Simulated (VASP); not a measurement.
InGaAs2:

```
In Ga As
1.0
    -5.88176    5.88176    0.00000
    -5.88521   -0.00345    5.87365
     0.00345    5.88521    5.87365
In Ga As
4 4 8
Direct
  0.99930 0.00070 0.00070
  0.49930 0.00070 0.00070
  0.00003 0.49896 0.00097
  0.50003 0.00097 0.49896
  0.00015 0.00000 0.49969
  0.50015 0.49969 0.00000
  0.99988 0.50012 0.50012
  0.49988 0.50012 0.50012
  0.88477 0.86520 0.38493
  0.36510 0.86520 0.38493
  0.87044 0.37027 0.38884
  0.88031 0.88010 0.85927
  0.37044 0.38884 0.37027
  0.38031 0.85927 0.88010
  0.86510 0.38493 0.86520
  0.38477 0.38493 0.86520
```

The cell was built by a generator and needn't be a form met in nature.

Base run:

```yaml
Program: VASP 6.6.1
Functional: r2SCAN
Potentials_or_basis: VASP PAW PBE potentials, release 64 (In_d, Ga_d, As)
Cutoff: 520 eV
k_mesh: 6 × 6 × 6
Occupations: gaussian, width 0.03 eV
Spin: no spin polarisation
```

Its results: band gap on the k mesh 0.22 eV, direct; pressure 0.4 GPa; largest force 0.035 eV/Å.

The run is repeated on the same cell with these changes: functional from r2SCAN to PBEsol. What comes out?

Band gap on the k mesh 0.02 eV, direct; pressure 0.0 GPa; largest force 0.003 eV/Å.

r2SCAN gives the wider gap, since meta-GGAs in the generalised Kohn-Sham scheme recover part of the derivative discontinuity.

Caveats: the PAW data sets were made with another functional, which shifts forces and pressure a little; spin-orbit coupling is left out, which moves the levels of the heavy elements.

Wall-clock times with 16 atoms in the input: PBEsol band structure, 12 min; r2SCAN band structure, 39 min. They ran on 4 MPI ranks of Intel Xeon Platinum 8488C (Sapphire Rapids). Launch command: `mpirun -np 4 vasp_std > vasp.out`. This isn't a like-for-like benchmark. The hosts were shared with other jobs, which can slow a run.
